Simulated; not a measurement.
# ThSb (rocksalt): a single-point run

Aim: a sound single-point run of ThSb (rocksalt). The structure is shown as the input types it.

Program: an electronic-structure code. Level of theory: DFT PBE, spin-orbit coupling, plane waves, PAW. These are calculated values, not measurements.

2 further runs of the same task are left out: 1 that didn't finish, 1 set aside as unsound or not needed.

### 1 The system as given

Symmetry: Fm-3m, No. 225, cubic system. Conventional cell: a = 6.367 Å, b = 6.367 Å, c = 6.367 Å, α = 90.00°, β = 90.00°, γ = 90.00°. Th (site symmetry m-3m) has 6 Sb at 3.18 Å as nearest neighbours. Sb (site symmetry m-3m) is surrounded by 6 Th at 3.18 Å.

As a file:

```cif
data_structure
_symmetry_space_group_name_H-M 'Fm-3m'
_symmetry_Int_Tables_number 225
_cell_length_a 6.3666
_cell_length_b 6.3666
_cell_length_c 6.3666
_cell_angle_alpha 90.000
_cell_angle_beta 90.000
_cell_angle_gamma 90.000
_cell_volume 258.06
loop_
_atom_site_label
_atom_site_type_symbol
_atom_site_symmetry_multiplicity
_atom_site_Wyckoff_symbol
_atom_site_fract_x
_atom_site_fract_y
_atom_site_fract_z
_atom_site_occupancy
Th1 Th 4 b 0.50000 0.00000 0.00000 1
Sb1 Sb 4 a 0.00000 0.00000 0.00000 1
```

### 2 The run

The input, input.yaml:

```yaml
crystal:
  lattice:
    - [0.0, 3.1832849202, 3.1832849202]
    - [3.1832849202, 0.0, 3.1832849202]
    - [3.1832849202, 3.1832849202, 0.0]
  atoms:
    - { symbol: Th, position: [0.5, 0.5, 0.5] }
    - { symbol: Sb, position: [0.0, 0.0, 0.0] }
basis:
  ecutwfc: 420
  ecutrho_ratio: 4
kpoints:
  mp_grid: { grid: [10, 10, 10] }
hamiltonian:
  xc: pbe
scf:
  occupations: { method: gaussian, width: 0.05 }
  convergence: { dr2_threshold: 1.0e-20 }
  max_iter: 50
output:
  forces: true
  stress: true
magnetization:
  noncollinear: true
  spin_orbit: true
```

Run with:

```bash
$ dft run input.yaml --threads 4 --pin off --max-ram 8192MiB --backend cpu --events-out ev --progress --plain --runs-dir out
```

What happens when this is run?

This run ends as converged. That alone doesn't make the input a sound one.

In the input, scf.convergence.dr2_threshold is 1.0e-20. The risk: threshold needlessly tight. Once met, so tight a threshold does no harm; it costs cycles.

To check: delete scf.convergence.dr2_threshold (the default then holds).

Run time: one of the runs behind this, the PBE single point with spin-orbit coupling (2 atoms in its input), needed 7.6 s on 4 threads of Arm Neoverse V2, with a peak memory of 0.71 GiB. The host was shared, and the program was a development build.
